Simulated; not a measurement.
Theory: DFT PBE, scalar-relativistic, plane waves, PAW, and for the lanthanide a 4f-in-core norm-conserving potential. All cells share a 690 eV cutoff and Γ-centred k meshes spaced at most about 0.3 Å⁻¹ (about 0.25 or finer for metals, 2π included). No spin polarisation.

These are static total energies at zero pressure.

Question: Order these relaxed structures of SmBiH3 by energy, lowest first, with the energy over the lowest of them.
1.

```cif
data_structure
_symmetry_space_group_name_H-M 'Pm-3m'
_symmetry_Int_Tables_number 221
_cell_length_a 4.2922
_cell_length_b 4.2922
_cell_length_c 4.2922
_cell_angle_alpha 90.000
_cell_angle_beta 90.000
_cell_angle_gamma 90.000
_cell_volume 79.08
loop_
_atom_site_label
_atom_site_type_symbol
_atom_site_symmetry_multiplicity
_atom_site_Wyckoff_symbol
_atom_site_fract_x
_atom_site_fract_y
_atom_site_fract_z
_atom_site_occupancy
Sm1 Sm 1 b 0.50000 0.50000 0.50000 1
Bi1 Bi 1 a 0.00000 0.00000 0.00000 1
H1 H 3 d 0.50000 0.00000 0.00000 1
```

2.

```cif
data_structure
_symmetry_space_group_name_H-M 'Pm-3m'
_symmetry_Int_Tables_number 221
_cell_length_a 4.2640
_cell_length_b 4.2640
_cell_length_c 4.2640
_cell_angle_alpha 90.000
_cell_angle_beta 90.000
_cell_angle_gamma 90.000
_cell_volume 77.53
loop_
_atom_site_label
_atom_site_type_symbol
_atom_site_symmetry_multiplicity
_atom_site_Wyckoff_symbol
_atom_site_fract_x
_atom_site_fract_y
_atom_site_fract_z
_atom_site_occupancy
Sm1 Sm 1 b 0.50000 0.50000 0.50000 1
Bi1 Bi 1 a 0.00000 0.00000 0.00000 1
H1 H 3 c 0.00000 0.50000 0.50000 1
```

3.

```cif
data_structure
_symmetry_space_group_name_H-M 'P-6m2'
_symmetry_Int_Tables_number 187
_cell_length_a 5.4353
_cell_length_b 5.4353
_cell_length_c 3.3580
_cell_angle_alpha 90.000
_cell_angle_beta 90.000
_cell_angle_gamma 120.000
_cell_volume 85.91
loop_
_atom_site_label
_atom_site_type_symbol
_atom_site_symmetry_multiplicity
_atom_site_Wyckoff_symbol
_atom_site_fract_x
_atom_site_fract_y
_atom_site_fract_z
_atom_site_occupancy
Sm1 Sm 1 f 0.66667 0.33333 0.50000 1
Bi1 Bi 1 a 0.00000 0.00000 0.00000 1
H1 H 3 j 0.50839 0.49161 0.00000 1
```

4.

```cif
data_structure
_symmetry_space_group_name_H-M 'P4/mmm'
_symmetry_Int_Tables_number 123
_cell_length_a 4.5249
_cell_length_b 4.5249
_cell_length_c 3.9571
_cell_angle_alpha 90.000
_cell_angle_beta 90.000
_cell_angle_gamma 90.000
_cell_volume 81.02
loop_
_atom_site_label
_atom_site_type_symbol
_atom_site_symmetry_multiplicity
_atom_site_Wyckoff_symbol
_atom_site_fract_x
_atom_site_fract_y
_atom_site_fract_z
_atom_site_occupancy
Sm1 Sm 1 c 0.50000 0.50000 0.00000 1
Bi1 Bi 1 a 0.00000 0.00000 0.00000 1
H1 H 2 e 0.50000 0.00000 0.50000 1
H2 H 1 d 0.50000 0.50000 0.50000 1
```

Answer: 3 (0 meV/atom), 2 (60 meV/atom), 4 (347 meV/atom), 1 (499 meV/atom). Forms: cell 3 P-6m2; cell 2 cubic perovskite type, Pm-3m; cell 4 P4/mmm; cell 1 cubic perovskite type, Pm-3m. Counting H atoms around Bi and Sm (those within 1.25 times the shortest such distance or 1.15 times the sum of covalent radii, 1.27 where that leaves under three; the shortest distance is added where it exceeds 1.18 times the sum of covalent radii): cell 3 has Sm 6, Bi 6 from 2.7 Å; cell 2 has Sm 6, Bi 12 from 3.0 Å; cell 4 has Sm 2, Bi 8 from 3.0 Å; cell 1 has Sm 12, Bi 6. All come from invented guesses.

These runs have no spin–orbit coupling, which can matter for Bi. With hydrogen, zero-point motion can shift such differences by 10 meV/atom or more. Cells relaxed within their symmetry can be saddle points. Some structure types and database cells were kept out of the candidates from the start, so a known form may be missing.

The lanthanide is trivalent by construction, without f bands, f moments or other valences.
